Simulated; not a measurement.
Level of theory: DFT PBE, scalar-relativistic, plane waves, PAW. Settings: cutoff 420 eV, Γ-centred meshes spaced at most about 0.3 Å⁻¹, and about 0.25 Å⁻¹ or finer for metals (2π included), Gaussian smearing. No spin polarisation.

Temperature and zero-point effects are left out.

Compare these two cells of Ca₃ZrN₃, each relaxed at this level.

A.

```yaml
crystal:
  lattice:
    - [7.94586, 0.00000, 0.00000]
    - [-3.97293, 6.88132, 0.00000]
    - [0.00000, 0.00000, 4.98039]
  atoms:
    - { symbol: Ca, position: [0.67392, 0.81004, 0.75000] }
    - { symbol: Ca, position: [0.13612, 0.32608, 0.75000] }
    - { symbol: Ca, position: [0.18996, 0.86388, 0.75000] }
    - { symbol: Ca, position: [0.32608, 0.18996, 0.25000] }
    - { symbol: Ca, position: [0.81004, 0.13612, 0.25000] }
    - { symbol: Ca, position: [0.86388, 0.67392, 0.25000] }
    - { symbol: Zr, position: [0.66667, 0.33333, 0.75000] }
    - { symbol: Zr, position: [0.33333, 0.66667, 0.25000] }
    - { symbol: N, position: [0.36935, 0.21099, 0.75000] }
    - { symbol: N, position: [0.78900, 0.15835, 0.75000] }
    - { symbol: N, position: [0.84165, 0.63065, 0.75000] }
    - { symbol: N, position: [0.15835, 0.36935, 0.25000] }
    - { symbol: N, position: [0.63065, 0.78900, 0.25000] }
    - { symbol: N, position: [0.21099, 0.84165, 0.25000] }
```

B.

```yaml
crystal:
  lattice:
    - [4.79483, 0.00000, 0.00000]
    - [0.00000, 4.79483, 0.00000]
    - [0.00000, 0.00000, 4.79483]
  atoms:
    - { symbol: Ca, position: [0.00000, 0.50000, 0.50000] }
    - { symbol: Ca, position: [0.50000, 0.00000, 0.50000] }
    - { symbol: Ca, position: [0.50000, 0.50000, 0.00000] }
    - { symbol: Zr, position: [0.00000, 0.00000, 0.00000] }
    - { symbol: N, position: [0.50000, 0.00000, 0.00000] }
    - { symbol: N, position: [0.00000, 0.50000, 0.00000] }
    - { symbol: N, position: [0.00000, 0.00000, 0.50000] }
```

Question: Which form is favoured at zero pressure, and by what margin per atom?

Answer: B is lower, by 45 meV/atom. A has space group P6_3/m (No. 176), 19.5 Å³/atom and no gap on its mesh; B has space group Pm-3m (No. 221), 15.7 Å³/atom and no gap. Counting N atoms around Ca and Zr (those within 1.25 times the shortest such distance or 1.15 times the sum of covalent radii), A has Ca 4, Zr 3 and B has Ca 4, Zr 6. The denser one is the lower, and pressure would at first widen the difference. In A, Ca is surrounded by 4 N at 2.39–2.51 Å, 4 Ca at 3.36 Å, 2 Zr at 3.43 Å and 1 Zr at 3.76 Å; Zr is surrounded by 3 N at 2.06 Å, 6 Ca at 3.43 Å and 3 Ca at 3.76 Å; around N lie 1 Zr at 2.06 Å and 4 Ca at 2.39–2.51 Å. In B, Ca has 4 N at 2.40 Å, 4 Zr at 3.39 Å and 8 Ca at 3.39 Å; Zr has 6 N at 2.40 Å and 12 Ca at 3.39 Å; around N lie 2 Zr at 2.40 Å and 4 Ca at 2.40 Å. Both come from invented guesses.

A magnetic state wasn't ruled out in cells without spin, among them Pm-3m. Cells relaxed within their symmetry can be saddle points.
